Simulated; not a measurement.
## Ti2TlHgO6: input and output

input.yaml

```yaml
crystal:
  lattice:
    - [2.675395, 4.66516, -0.017684]
    - [-2.711341, 4.685914, -0.000788]
    - [-2.713606, 1.559894, 4.560654]
  atoms:
    - { symbol: O, position: [0.637962, 0.122576, 0.721097] }
    - { symbol: O, position: [0.292658, 0.819595, 0.840168] }
    - { symbol: O, position: [0.856189, 0.450981, 0.735918] }
    - { symbol: O, position: [0.70655, 0.06798, 0.265958] }
    - { symbol: O, position: [0.352699, 0.874974, 0.254754] }
    - { symbol: O, position: [0.219242, 0.458998, 0.302316] }
    - { symbol: Ti, position: [0.97031, 0.006284, 0.013682], spin: 1.0 }
    - { symbol: Ti, position: [0.476568, 0.020731, 0.484379], spin: 1.0 }
    - { symbol: Hg, position: [0.254753, 0.48888, 0.76777] }
    - { symbol: Tl, position: [0.732317, 0.497912, 0.273095] }
kpoints:
  mp_grid: { grid: [4, 5, 4], shift: [0.5, 0.0, 0.0] }
magnetization:
  spin_polarized: true
scf:
  occupations: { method: fermi_dirac }
  lower_state_search: "off"
  max_iter: 200
hamiltonian:
  pseudopotentials: { kind: paw }
  xc: pbe
total_charge: 1
basis:
  ecutwfc: 420
  fft_grid_basis: typed
output:
  forces: true
  stress: true
  eigenvalues: true
  bader: true
  populations: true
  elf: true
  write_potential: true
  volumetric_format: npy
  dos:
    e_range: [-12, 8]
    de: 0.05
    projected: { site_lists: { Hg: [Hg], O: [O], Ti: [Ti], Tl: [Tl] } }
checkpoint:
  read: saved_state
```

The run starts from an earlier solution of this cell. The state carries no moments; the state need not be the lowest.

Parts of the output:

```
SCF iter   1: F=—  Δρ=3.58e-3  dr2=3.79e-3  dr2_m=3.19e-4  M=0.000 μB ∫|m|=0.005 μB
SCF iter   2: F=—  Δρ=2.54e-3  dr2=1.68e-3  dr2_m=1.58e-4  M=0.000 μB ∫|m|=0.003 μB
SCF iter   3: F=—  Δρ=8.26e-4  dr2=1.61e-4  dr2_m=7.83e-5  M=0.000 μB ∫|m|=0.002 μB
SCF iter   4: F=—  Δρ=2.09e-4  dr2=9.36e-6  dr2_m=3.88e-5  M=-0.000 μB ∫|m|=0.002 μB
SCF iter   5: F=—  Δρ=1.42e-4  dr2=4.13e-6  dr2_m=1.93e-5  M=-0.000 μB ∫|m|=0.001 μB
SCF iter   6: F=—  Δρ=9.97e-5  dr2=3.66e-7  dr2_m=9.62e-6  M=-0.000 μB ∫|m|=0.001 μB
SCF iter   7: F=—  Δρ=7.05e-5  dr2=1.63e-7  dr2_m=4.79e-6  M=-0.000 μB ∫|m|=0.001 μB
SCF iter   8: F=—  Δρ=4.98e-5  dr2=9.65e-8  dr2_m=2.39e-6  M=-0.000 μB ∫|m|=0.000 μB
SCF iter   9: F=-33675.4833 eV  Δρ=1.78e-6  dr2=8.70e-9  dr2_m=1.74e-9  M=-0.000 μB ∫|m|=0.000 μB
SCF iter  10: F=-33675.4833 eV  Δρ=1.20e-6  dr2=5.55e-9  dr2_m=1.55e-10  M=-0.000 μB ∫|m|=0.000 μB
SCF iter  11: F=-33675.4833 eV  Δρ=1.06e-6  dr2=4.59e-9  dr2_m=1.93e-11  M=-0.000 μB ∫|m|=0.000 μB
Magnetization:  0.0000 μB (46.0000 up, 46.0000 down)
Absolute magnetization: 0.0000 μB (∫|ρ↑−ρ↓|, with the PAW one-centre terms)
Spin contamination: 0.0000 ħ² per cell (⟨S²⟩ above its minimum at these occupations)
Per-site moments (μB) at R_I (Å): [(-1.120e-6, 0.8203), (4.910e-7, 0.8400), (-8.372e-7, 0.7633), (-1.328e-7, 0.7235), (-2.104e-7, 0.8209), (-3.413e-8, 0.7047), (3.611e-7, 0.7633), (1.941e-7, 0.7047), (-6.770e-8, 0.8727), (1.375e-8, 0.8209)]
Free energy (F): -33675.4833 eV
Harris-Foulkes:  -33675.4833 eV  (|F-HF|=3.67e-9)
Internal energy: -33675.4695 eV  (E = F + TS)
E sigma→0 (E₀):  -33675.4764 eV
Entropy (-TS):   -0.0138 eV (-1.381 meV/atom)
Fermi energy:    11.4944 eV
--- Per-component energies (eV) ---
  E_band       = -627.5533
  E_kinetic    = 2526.8385
  E_local      = -6662.9513  (includes V_loc(G=0)·N_el)
  E_nonlocal   = 685.9549
  E_hartree    = 2646.9609
  E_xc         = -1077.3817
  E_vxc        = -1199.3745  (∫ρ·V_xc dr)
  E_paw        = -23153.9913  (= ΣΔE_a)
  E_vpaw       = -1271.9587  (= ΣTr[D̂ρ^β])
  E_aug_tail   = 0.0157  (compensation charges beyond the density's cutoff)
  E_ewald      = -8640.9152
  E_smearing   = -0.0138  (= −TS)
  E_deformation_potential = 19.8196  (in the stress; not in F)
--- Forces (eV/Å), atoms counted from 1 ---
  atom   1  O      2.0466     0.4965     2.0396
  atom   2  O     -0.0317     0.6410    -1.2457
  atom   3  O     -0.3690     0.4422     0.7085
  atom   4  O      2.9449     2.6308    -1.5865
  atom   5  O     -3.4669     0.3249     0.3951
  atom   6  O     -3.8759    -1.9360    -2.1012
  atom   7  Ti     0.8801     0.2534    -1.4148
  atom   8  Ti     0.5918    -2.2483     3.3461
  atom   9  Hg    -0.9218    -0.4967    -0.1392
  atom  10  Tl     2.2018    -0.1078    -0.0019
--- Stress (GPa, compression-positive) ---
       24.8646      -2.4131       1.3992
       -2.4131      12.6959      -1.6144
        1.3992      -1.6144      13.6199
  P = ⅓ Tr σ = 17.0601 GPa (170.601 kbar)
--- Löwdin populations: 10 sites ---
  site symbol       q [e]    m [muB]
     0      O      6.6893     0.0000
     1      O      6.7101     0.0000
     2      O      6.6527     0.0000
     3      O      6.5692     0.0000
     4      O      6.6536     0.0000
     5      O      6.5050     0.0000
     6     Ti     10.5837     0.0000
     7     Ti     10.6397     0.0000
     8     Hg     18.5509     0.0000
     9     Tl     12.1016     0.0000
  spilling = 0.0037 (of n_electrons = 92.0000)
--- Bader charges: 10 sites ---
  site symbol  charge [e]  shift [e]    m [muB]
     0      O     -1.0630     0.0003     0.0000
     1      O     -1.0216     0.0002     0.0000
     2      O     -1.0347     0.0009     0.0000
     3      O     -1.0500     0.0033     0.0000
     4      O     -1.0522     0.0022     0.0000
     5      O     -0.9811     0.0042     0.0000
     6     Ti      2.2904     0.0032     0.0000
     7     Ti      2.2715     0.0081     0.0000
     8     Hg      1.0971     0.0016     0.0000
     9     Tl      1.5436     0.0010     0.0000
```

Absolute energies hang on the potentials; compare differences alone.

Origin: a cell with a point defect, so it need not be a known compound. Caveats: atoms or cell far from equilibrium; charged cell with a uniform background.

The run behind this (10 atoms in its input) took 2.2 min (wall time) on 2 threads (processor not recorded). The program was a development build.
